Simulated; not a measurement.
This run works on a generated trial structure, not on a known crystal.

Input and command of a plane-wave DFT calculation:

```yaml
crystal:
  lattice:
    - [2.8443870948, -3.3290839995, 0.0]
    - [2.8443870948, 3.3290839995, 0.0]
    - [-0.3236976795, 0.0, 4.1831653868]
  atoms:
    - { symbol: Ti, position: [0.5011218792, 0.5011218792, 0.02155002] }
    - { symbol: Ti, position: [0.4264190273, 0.9551621973, 0.5331991236] }
    - { symbol: Ti, position: [0.9551621973, 0.4264190273, 0.5331991236] }
    - { symbol: B, position: [0.443819741, 0.443819741, 0.5179879999] }
    - { symbol: B, position: [0.0338217533, 0.7378478639, 0.0270987788] }
    - { symbol: B, position: [0.7378478639, 0.0338217533, 0.0270987788] }
    - { symbol: B, position: [0.9017752829, 0.9017752829, 0.339845349] }
basis:
  ecutwfc: 420
kpoints:
  mp_grid: { grid: [10, 10, 10] }
hamiltonian:
  xc: pbe
scf:
  occupations: { method: gaussian, width: 0.1 }
output:
  forces: true
  stress: true
  eigenvalues: true
relax:
  adjacent_minimum: "off"
  f_tol: 0.01
  max_steps: 80
  cell: { stress_tol: 0.05 }
```

```bash
dft run input.yaml --threads 1 --pin off --max-ram 2048MiB --backend cpu --events-out ev --progress --plain --runs-dir out
```

Processor: Intel(R) Xeon(R) 6975P-C (Granite Rapids), 1 thread, on a host shared with other jobs.

Problem. How long does it run, and how much memory does it take?

Solution. About 3.7 min, peak memory 0.81 GiB. It solves 31 bands at 282 k points (after reduction by symmetry) with about 1553 plane waves (on the last cell), in 39 SCF iterations over 6 ionic steps.
